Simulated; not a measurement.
**Structure search: one RbBH₄ candidate**

Method: DFT PBE, scalar-relativistic, plane waves, PAW. Cutoff 420 eV, Gaussian smearing, Γ-centred meshes. Cell and atoms relax first on a coarse mesh, the cell is then made exact in the group found at 0.06 to 0.08 Å, and last on a converged mesh; the steps can't lower the symmetry of their start. No spin polarisation.

The guess for RbBH₄ was made by a generator: random cell by space group and Wyckoff sites (P4mm, No. 99). Lengths were set from tabulated atomic sizes, so they are only a guess.

```xyz
6
Lattice="4.4401 0.0000 0.0000 0.0000 4.4401 0.0000 0.0000 0.0000 4.2887" Properties=species:S:1:pos:R:3 pbc="T T T"
Rb    0.0000    0.0000    4.1508
B     2.2201    2.2201    1.6711
H     1.4900    2.2201    4.1468
H     2.9502    2.2201    4.1468
H     2.2201    1.4900    4.1468
H     2.2201    2.9502    4.1468
```

Energies over the elements count from the elements' standard structures at the same level (H₂ as a molecule), with no fitted energy shifts.

Task: What does it relax into?

Result: The symmetry stays P4mm (No. 99). The volume per atom grows by 10.0 %, from 14.1 to 15.5 Å³. The shortest distance goes from 1.03 Å (H–H) to 1.26 Å (B–H). The ratio c/a of the conventional cell changes by a factor of 1.28. The end is written in a standard setting, so origin, axes and order of atoms can differ from the start's. Conventional cell: a = 4.227 Å, c = 5.208 Å. Around Rb lie 8 H at 3.35 Å, 4 B at 3.36 Å and 8 H at 3.74 Å; around B lie 4 H at 1.26 Å, 4 H at 3.35 Å and 4 Rb at 3.36 Å; H is surrounded by 1 B at 1.26 Å, 2 H at 1.38 Å, 1 H at 1.95 Å, 1 H at 2.27 Å, 1 B at 3.35 Å, 2 Rb at 3.35 Å, 4 H at 3.39 Å and 2 Rb at 3.74 Å.

Space group P4mm (No. 99). a = 4.227 Å, b = 4.227 Å, c = 5.208 Å, α = 90.00°, β = 90.00°, γ = 90.00°
```csv
atom,site,symmetry,x,y,z
Rb,1a,4mm,0.0000,0.0000,0.5529
B,1b,4mm,0.5000,0.5000,0.2573
H,4f,.m.,0.2689,0.5000,0.1037
```

Task: How does it come out in energy, and is it a metal?

Result:

| Quantity | Value |
| --- | --- |
| Formation energy | +0.283 eV/atom |
| Gap on the 6×6×6 mesh of the 6-atom cell | 1.54 eV |

A positive value: parting into the elements would lower its energy.

The last run used Gaussian smearing of 0.02 eV. Kohn–Sham gaps at this level usually fall short of measured ones. With hydrogen, zero-point motion can shift formation energies by some tens of meV/atom. Symmetry constrained the relaxation, so the result can be a saddle point. Another cell of the same search, in Cm, lies 0.67 eV/atom lower, so this cell isn't the stable form at this level.

Run times: 4 of the runs behind this (inputs of 6 atoms; 1 unconverged or failed) lasted 8.4 to 43 s of wall time each, on one thread of Arm Neoverse V2. Launch command: `dft run input.yaml --threads 1 --pin off --max-ram 2560MiB --backend cpu --events-out ev --progress --plain --runs-dir out`. The hosts were shared with other jobs. The program was a development build.
